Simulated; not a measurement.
A free-standing Janus 1T monolayer of SnFBr at its r2SCAN geometry, run at 3 levels of theory. The cell comes from a prototype generator: it can be a known phase or a hypothetical one. No magnetic order is allowed.

The PBE+SOC input:
```yaml
crystal:
  lattice:
    - [4.0614177034, 0.0, 0.0]
    - [-2.0307088517, 3.5172909065, 0.0]
    - [0.0, 0.0, 29.0826357952]
  atoms:
    - { symbol: Sn, position: [0.0, 0.0, 0.3231393345] }
    - { symbol: F, position: [0.3333333333, 0.6666666667, 0.3447059614] }
    - { symbol: Br, position: [0.6666666667, 0.3333333333, 0.2605437329] }
  periodic: [true, true, false]
kpoints:
  mp_grid: { grid: [12, 12, 1] }
  band_path:
    path:
      - [0.0, 0.0, 0.0]
      - [0.5, 0.0, 0.0]
      - [0.3333333333, 0.3333333333, 0.0]
      - [0.3, 0.0, 0.0]
    npoints: 1
hamiltonian:
  xc: pbe
scf:
  occupations: { method: fixed }
  n_extra_bands: 8
magnetization:
  noncollinear: true
  spin_orbit: true
output:
  forces: true
  stress: true
  eigenvalues: true
  write_density: true
  write_potential: true
  elf: true
  volumetric_format: npy
```

Main results, then, where recorded, the levels near the gap in eV from the Fermi energy (columns number the bands from 0), one row a point of the path (Γ, M, K, Γ–M (0.60)):
```
Crystal: 3 atoms, lattice volume = 415.451 Å³
Symmetry: 6 space group operations + 6 with time reversal
Magnetic group: BNS 156.50 (UNI 1280)
```
```
Basis set: ecut = 420 eV, 8113 PW (Γ)
k-points: 19 of 144 (time reversal used)
SCF 1 converged in 10 iterations: F = -9619.744915 eV  dr2 = 2.18e-8
Free energy (F): -9619.744915 eV
Fermi energy:    -6.123844 eV
--- Forces (eV/Å), atoms counted from 1 ---
  atom   1  Sn      0.00000      0.00000    -0.04044
  atom   2  F       0.00000      0.00000      0.21306
  atom   3  Br      0.00000      0.00000    -0.17260
--- 2D stress c σ (N/m, compression-positive) ---
        0.847481       0.000000       0.000000
        0.000000       0.847481       0.000000
        0.000000       0.000000       0.000000
  P = ½ c Tr σ = 0.8475 N/m
```
```tsv
band_20	band_21	band_22	band_23	band_24	band_25	band_26	band_27	band_28	band_29	band_30	band_31	band_32	band_33
-3.024	-3.024	-1.365	-1.365	-0.928	-0.928	-0.736	-0.736	2.661	2.661	4.927	4.927	5.388	5.388
-2.871	-2.871	-1.895	-1.895	-1.402	-1.402	-0.437	-0.437	3.398	3.398	4.125	4.125	5.906	5.906
-3.100	-2.981	-2.236	-1.994	-1.657	-1.608	-0.095	0.000	3.905	4.136	4.385	4.419	4.887	5.067
-2.707	-2.700	-2.199	-1.948	-1.363	-1.294	-0.439	-0.290	2.966	3.198	4.425	4.692	5.693	5.725
```

PBE+SOC gives an indirect gap of 2.66 eV, from K to Γ; the least direct gap is 3.26 eV at Γ–M (0.60 of the way from Γ).

r2SCAN. Against the first input these blocks differ (the band path and keys that only write files left aside):
```yaml
hamiltonian:
  xc: r2scan
scf:
  occupations: { method: fixed }
  n_extra_bands: 4
```
(magnetization left out)

```
Basis set: ecut = 500 eV, 10625 PW (Γ)
k-points: 19 of 144 (time reversal used)
SCF 1 converged in 8 iterations: F = -9642.713052 eV  dr2 = 1.46e-8
Free energy (F): -9642.713052 eV
Fermi energy:    -6.397912 eV
--- Forces (eV/Å), atoms counted from 1 ---
  atom   1  Sn      0.00000      0.00000    -0.00214
  atom   2  F       0.00000      0.00000      0.00193
  atom   3  Br      0.00000      0.00000      0.00022
--- 2D stress c σ (N/m, compression-positive) ---
       -0.015615       0.000000       0.000000
        0.000000      -0.015615       0.000000
        0.000000       0.000000       0.000000
  P = ½ c Tr σ = -0.0156 N/m
```
```tsv
band_10	band_11	band_12	band_13	band_14	band_15	band_16
-3.203	-1.219	-1.219	-0.826	3.077	5.608	5.608
-3.049	-1.967	-1.569	-0.395	3.833	4.470	6.359
-3.173	-2.236	-1.785	0.000	4.549	4.702	5.370
-2.863	-2.175	-1.458	-0.354	3.469	5.015	6.148
```

r2SCAN gives an indirect gap of 3.08 eV, from K to Γ; the least direct gap is 3.82 eV at Γ–M (0.60 of the way from Γ). The mean stress is close to zero (-0.02 N/m).

PBE0. Against the first input these blocks differ (the band path and keys that only write files left aside):
```yaml
kpoints:
  mp_grid: { grid: [6, 6, 1] }
hamiltonian:
  xc: pbe0
scf:
  occupations: { method: fixed }
  n_extra_bands: 4
```
(magnetization left out)

```
Basis set: ecut = 420 eV, 8113 PW (Γ)
k-points: 7 of 36 (time reversal used)
SCF 1 stopped early in 4 iterations: F = -9617.259391 eV  dr2 = 7.37e-4
Exchange kernel: α = 0.2500, full range, Wigner–Seitz truncation, v(0) = 20766.1246 eV·Å³, q-mesh 6×6×1
SCF 2 stopped early in 7 iterations: F = -9622.079216 eV  dr2 = 2.66e-6
hybrid outer 1: dexx = +1.307e-2 eV, tail = 6.52e-5 eV
SCF 3 converged in 5 iterations: F = -9622.079331 eV  dr2 = 4.68e-10
hybrid outer 2: dexx = +7.606e-7 eV, tail = 1.50e-8 eV, Δε = 3.85e-3 eV, ΔF = 5.05e-3 eV/Å
Free energy (F): -9622.079331 eV
Fermi energy:    -7.161235 eV
--- Forces (eV/Å), atoms counted from 1 ---
  atom   1  Sn      0.00000      0.00000    -0.10619
  atom   2  F       0.00000      0.00000      0.08881
  atom   3  Br      0.00000      0.00000      0.01695
--- 2D stress c σ (N/m, compression-positive) ---
        0.231021       0.000000       0.000000
        0.000000       0.231021       0.000000
        0.000000       0.000000       0.000000
  P = ½ c Tr σ = 0.2310 N/m
```
```tsv
band_10	band_11	band_12	band_13	band_14	band_15	band_16
-3.811	-1.207	-1.207	-0.784	4.337	6.587	7.024
-3.546	-2.075	-1.613	-0.420	5.153	5.817	7.810
-3.506	-2.416	-1.888	0.000	5.970	6.000	6.756
-3.333	-2.298	-1.485	-0.330	4.770	6.363	7.592
```

The PBE0 gap is indirect, 4.34 eV (K to Γ), below the direct gap of 5.10 eV at Γ–M (0.60 of the way from Γ). The mean stress, +0.2 N/m, is small, and the program warns that its thresholds are loose for a hybrid's stress.

The hybrids run on coarser meshes, which limits their stresses and small splittings of levels.

Totals of different functionals, or with and without spin-orbit coupling, can't be compared.

Only the levels marked +SOC include spin-orbit coupling.

The meshes of the hybrids are coarse, so their gaps aren't converged to the digits shown.

For some runs the program warns that the potential is rough where the density is thin, which bears on empty states near the vacuum.

Cost: 6 timed runs behind this (inputs of 3 atoms) took 16 s to 8.1 min of wall time each (median 57 s), on 4 threads of Intel Xeon at 2.5 GHz (Skylake/Cascade Lake). For example: PBE band structure, 16 s; r2SCAN single point, 30 s; r2SCAN relaxation, 54 s; PBE relaxation, 2.3 min; PBE0 single point, 8.1 min. Launch command: `dft run input.yaml --threads 4 --pin off --max-ram 5529MiB --backend cpu --events-out ev --progress --plain --runs-dir out`. The times give a sense of scale, and aren't a controlled comparison. The hosts were shared with other jobs. The program was a development build.
